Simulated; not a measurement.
Computed with DFT PBE, scalar-relativistic, plane waves, PAW. All cells share a 420 eV cutoff and Γ-centred k meshes spaced at most about 0.3 Å⁻¹ (about 0.25 or finer for metals, 2π included). No spin polarisation.

Each guess is relaxed in cell and atoms at zero pressure, on a coarse mesh first where it starts far from rest and then on a converged one. The steps can't lower the symmetry of the start, but it can rise. Energies are static (0 K, no zero-point motion).

Two unrelaxed guesses for BiSbTe2S:

A.

```
Sb Bi Te S
1.0
     4.41106    0.00000    0.00000
     0.00000    4.41106    0.00000
     0.00000    0.00000    9.64961
Sb Bi Te S
1 1 2 1
Direct
  0.00000 0.00000 0.50000
  0.50000 0.50000 0.50000
  0.50000 0.50000 0.27008
  0.50000 0.50000 0.72992
  0.50000 0.50000 0.00000
```

B.

```
Sb Bi Te S
1.0
     4.67795    0.00000    0.00000
    -2.33898    4.05123    0.00000
     0.00000    0.00000    8.62528
Sb Bi Te S
1 1 2 1
Direct
  0.33333 0.66667 0.50000
  0.33333 0.66667 0.00000
  0.66667 0.33333 0.50000
  0.00000 0.00000 0.00000
  0.66667 0.33333 0.00000
```

Task: Which guess leads to the lower structure, and by how much?

Result: B ends lower, by 0.34 eV/atom. A: P4/mmm at 37.6 Å³/atom → P4/mmm at 41.8 Å³/atom; B: P-6m2 at 32.7 Å³/atom → P-6m2 at 31.2 Å³/atom. The shortest distance is 2.40 Å (Te–S) in the end of A and 3.11 Å (Bi–S, Bi–Te and Sb–Te) in the end of B. End of A. Conventional cell: a = 4.371 Å, c = 10.944 Å. Sb is surrounded by 4 Bi at 3.09 Å; around Bi lie 2 Te at 3.07 Å and 4 Sb at 3.09 Å; around Te lie 1 S at 2.40 Å and 1 Bi at 3.07 Å; around S lie 2 Te at 2.40 Å. End of B. Conventional cell: a = 5.379 Å, c = 6.230 Å. Sb has 3 Te at 3.11 Å and 2 Bi at 3.12 Å; Bi is surrounded by 3 S at 3.11 Å, 3 Te at 3.11 Å and 2 Sb at 3.12 Å; Te on its first site is surrounded by 3 Sb at 3.11 Å and 2 S at 3.12 Å; S is surrounded by 5 Te at 3.11–3.12 Å and 3 Bi at 3.11 Å; 1 more site not described.

Ends held by symmetry can be saddle points. Neither end is the lowest form computed: that has space group P3m1 (No. 156) and lies 118 meV/atom below the better end. Even the lowest of the cells shown lies +0.19 eV/atom against the elements. Spin–orbit coupling, which can matter for Bi, Sb and Te, is left out. Some structure types and database cells were kept out of the candidates from the start, so a known form may be missing.
